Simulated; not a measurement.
Input

```yaml
crystal:
  lattice:
    - [2.7915030892, 0.0, 0.0]
    - [0.0, 2.7915030892, 0.0]
    - [0.0, 0.0, 2.7915030892]
  atoms:
    - { symbol: Fe, position: [0.0, 0.0, 0.0], spin: 2.138, spin_axis: [0, 0, 1] }
    - { symbol: Fe, position: [0.5, 0.5, 0.5], spin: 2.138, spin_axis: [0, 0, 1] }
hamiltonian:
  xc: pbe
  pseudopotentials:
    kind: paw_fr
    paw:
      Fe: "pseudopotentials/Fe.paw"
basis:
  ecutwfc: 420
  fft_grid_basis: typed
kpoints:
  mp_grid: { grid: [11, 11, 11], shift: [0, 0, 0] }
magnetization:
  noncollinear: true
  spin_orbit: true
scf:
  occupations: { method: fermi_dirac, width: 0.05 }
```

Terminal output

```
Engine: dft, x86_64-unknown-linux-gnu
Pseudopotentials: kind: paw_fr
Pseudopotential: Fe, paw_fr, valence charge 16, recommended cutoff 420 eV (normal) 
Functional definition: PBE
  parameter kappa = 0.804
  parameter beta = 0.06672455060314922
  exchange = pbe_x(kappa = kappa, mu = beta*pi^2/3)
  correlation = pbe_c(beta = beta)
Crystal: 2 atoms, lattice volume = 21.753 Å³
Basis set: ecut = 420 eV, 437 PW (Γ)
Bands: 40, of which v1, the nominal top of the filled ones, is band 32 counted from 1 (31 counted from 0)
Symmetry: 16 space group operations + 16 with time reversal
Magnetic group: BNS 139.537 (UNI 1197), of the structure as read, at distance tolerance 2.8e-5 Å
k-points: 126 of 1331 (time reversal used)
Projection manifold: j_resolved (fully-relativistic pseudo-atomic orbitals)
Non-local potential: Fe, projectors of the file, l = 0: 3, l = 1: 4, l = 2: 6, l = 3: 2
PAW form: soft (Blöchl's): semilocal exchange-correlation on the pseudo side does not see the compensation charge
PAW one-centre angular grid: Fe, 590 points (default); XC on 64 Gauss nodes
Initial density: superposition of atomic densities (chi_scale 0.1, normalization cell)
Starting moments: Σ|m| = 4.276 μB on 2 of 2 sites
Initial wavefunctions: pseudopotential atomic-orbital guess
Functional: x = pbe(κ = 0.804, μ = 0.2195149727645171), c = pbe(β = 0.06672455060314922)
iter 1 solved again at ethr=2.88e-3 eV; its pass at ethr=3.10e-3 eV (dr2=9.20e-1 eV) is discarded
SCF iter   1: F=—  HF=-8961.239378 eV  |F-HF|=—  |Δ(HF+E_count)|=         —  Δρ=8.42e-2  dr2=9.40e-1  dr2_m=1.33e-1  ethr=2.88e-3  |M|=4.07e0 ∫|m|=4.09e0 μB  |m|>n=0.0e0 m-floor=0.0e0 τ_xc=0.0e0 mc-row=0.0e0  β_m=1.00  ⟨swp⟩=1.0  Hψ=30348  notcnv=0
SCF iter   2: F=—  HF=-8961.247226 eV  |F-HF|=—  |Δ(HF+E_count)|=   7.85e-3  Δρ=3.76e-2  dr2=1.97e-1  dr2_m=2.64e-2  ethr=2.88e-3  |M|=4.09e0 ∫|m|=4.21e0 μB  |m|>n=0.0e0 m-floor=0.0e0 τ_xc=5.2e-4 mc-row=0.0e0  β_m=1.00  ⟨swp⟩=2.2  Hψ=7926  notcnv=0
SCF iter   3: F=—  HF=-8961.221822 eV  |F-HF|=—  |Δ(HF+E_count)|=   2.54e-2  Δρ=1.29e-2  dr2=7.64e-3  dr2_m=8.31e-3  ethr=6.14e-4  |M|=4.14e0 ∫|m|=4.29e0 μB  |m|>n=0.0e0 m-floor=0.0e0 τ_xc=9.9e-4 mc-row=0.0e0  β_m=1.00  ⟨swp⟩=2.2  Hψ=8391  notcnv=0  defer=90
SCF iter   4: F=—  HF=-8961.253711 eV  |F-HF|=—  |Δ(HF+E_count)|=   3.19e-2  Δρ=4.80e-3  dr2=8.03e-5  dr2_m=1.16e-3  ethr=2.39e-5  |M|=4.16e0 ∫|m|=4.33e0 μB  |m|>n=0.0e0 m-floor=0.0e0 τ_xc=1.4e-3 mc-row=0.0e0  β_m=1.00  ⟨swp⟩=2.6  Hψ=9790  notcnv=0  defer=91
SCF iter   5: F=—  HF=-8961.293622 eV  |F-HF|=—  |Δ(HF+E_count)|=   3.99e-2  Δρ=4.00e-3  dr2=1.23e-3  dr2_m=8.05e-4  ethr=2.51e-7  |M|=4.18e0 ∫|m|=4.36e0 μB  |m|>n=0.0e0 m-floor=0.0e0 τ_xc=1.7e-3 mc-row=0.0e0  β_m=0.30  ⟨swp⟩=3.0  Hψ=11032  notcnv=0  defer=91
Mixer restart at iter 5: flushing history
spin-set hold released at iteration 5 (site moments contracting): the magnetisation degrees of freedom join the quasi-Newton model from the next iteration; the mixer history was flushed
SCF iter   6: F=—  HF=-8961.318735 eV  |F-HF|=—  |Δ(HF+E_count)|=   2.51e-2  Δρ=4.81e-3  dr2=2.98e-4  dr2_m=1.16e-3  ethr=2.51e-7  |M|=4.19e0 ∫|m|=4.37e0 μB  |m|>n=0.0e0 m-floor=0.0e0 τ_xc=1.9e-3 mc-row=0.0e0  β_m=0.65  ⟨swp⟩=2.5  Hψ=9846  notcnv=0  defer=91
SCF iter   7: F=—  HF=-8961.346275 eV  |F-HF|=—  |Δ(HF+E_count)|=   2.75e-2  Δρ=4.97e-3  dr2=2.38e-3  dr2_m=1.23e-3  ethr=2.51e-7  |M|=4.24e0 ∫|m|=4.43e0 μB  |m|>n=0.0e0 m-floor=0.0e0 τ_xc=2.7e-3 mc-row=0.0e0  β_m=0.69  ⟨swp⟩=3.1  Hψ=13407  notcnv=0  defer=91
SCF iter   8: F=—  HF=-8961.346173 eV  |F-HF|=—  |Δ(HF+E_count)|=   1.01e-4  Δρ=3.64e-3  dr2=1.80e-3  dr2_m=8.30e-5  ethr=2.51e-7  |M|=4.23e0 ∫|m|=4.43e0 μB  |m|>n=0.0e0 m-floor=0.0e0 τ_xc=2.8e-3 mc-row=0.0e0  β_m=0.63  ⟨swp⟩=3.0  Hψ=12206  notcnv=0  defer=131
SCF iter   9: F=—  HF=-8961.345927 eV  |F-HF|=—  |Δ(HF+E_count)|=   2.46e-4  Δρ=1.37e-3  dr2=2.58e-4  dr2_m=3.36e-5  ethr=2.51e-7  |M|=4.24e0 ∫|m|=4.44e0 μB  |m|>n=0.0e0 m-floor=0.0e0 τ_xc=2.9e-3 mc-row=0.0e0  β_m=0.81  ⟨swp⟩=2.3  Hψ=9219  notcnv=0  defer=131
SCF iter  10: F=—  HF=-8961.345899 eV  |F-HF|=—  |Δ(HF+E_count)|=   2.76e-5  Δρ=2.94e-4  dr2=1.17e-5  dr2_m=2.28e-6  ethr=2.51e-7  |M|=4.24e0 ∫|m|=4.44e0 μB  |m|>n=0.0e0 m-floor=0.0e0 τ_xc=3.0e-3 mc-row=0.0e0  β_m=0.91  ⟨swp⟩=2.6  Hψ=8619  notcnv=0  defer=131
SCF iter  11: F=—  HF=-8961.345899 eV  |F-HF|=—  |Δ(HF+E_count)|=   7.48e-7  Δρ=3.41e-5  dr2=1.05e-7  dr2_m=5.80e-8  ethr=3.65e-8  |M|=4.24e0 ∫|m|=4.44e0 μB  |m|>n=0.0e0 m-floor=0.0e0 τ_xc=3.0e-3 mc-row=0.0e0  β_m=0.95  ⟨swp⟩=2.0  Hψ=6792  notcnv=0  defer=131
SCF iter  12: F=-8961.345899 eV  HF=-8961.345899 eV  |F-HF|=9.88e-10  |Δ(HF+E_count)|=   2.72e-8  Δρ=3.62e-6  dr2=1.16e-9  dr2_m=3.63e-10  ethr=3.13e-10  |M|=4.24e0 ∫|m|=4.44e0 μB  |m|>n=0.0e0 m-floor=0.0e0 τ_xc=3.0e-3 mc-row=0.0e0  ⟨swp⟩=3.0  Hψ=10762  notcnv=0
SCF 1 converged in 12 iterations: F = -8961.345899 eV  dr2 = 1.16e-9
SCF converged after 12 iterations
Magnetization: |M| = 4.2447 μB,  M = (-0.0000, +0.0000, +4.2447) μB
Absolute magnetization: 4.4450 μB (∫|m|, with the PAW one-centre terms)
  site 0: m = (+0.0000, -0.0000, +2.1578) μB, |m| = 2.1578 μB  (R = 1.00 Å)
  site 1: m = (-0.0000, +0.0000, +2.1578) μB, |m| = 2.1578 μB  (R = 1.00 Å)
Free energy (F): -8961.345899 eV
Harris-Foulkes:  -8961.345899 eV  (|F-HF|=9.88e-10)
Internal energy: -8961.329261 eV  (E = F + TS)
E sigma→0 (E₀):  -8961.337580 eV
Entropy (-TS):   -0.016638 eV (-8.319 meV/atom)
Fermi energy:    19.585137 eV
--- Per-component energies (eV) ---
  E_band       = -393.841299
  E_kinetic    = 703.862139
  E_local      = -4020.014249  (includes V_loc(G=0)·N_el)
  E_nonlocal   = 435.454148
  E_hartree    = 1694.317551
  E_xc         = -236.910575
  E_vxc        = -305.152549  (∫ρ·V_xc dr)
  E_paw        = -2732.263437  (= ΣΔE_a)
  E_vpaw       = -596.629739  (= ΣTr[D̂ρ^β])
  E_aug_tail   = 0.001645  (compensation charges beyond the density's cutoff)
  E_ewald      = -4805.776484
  E_smearing   = -0.016638  (= −TS)
  E_closure    = -0.000000  (closes the sum)
  Σ components = -8961.345899   (vs F -8961.345899, Δ=0.00e0)
```

The run behind this (2 atoms in its input) took 47 s of wall time on one thread (processor not recorded). The program was a development build.
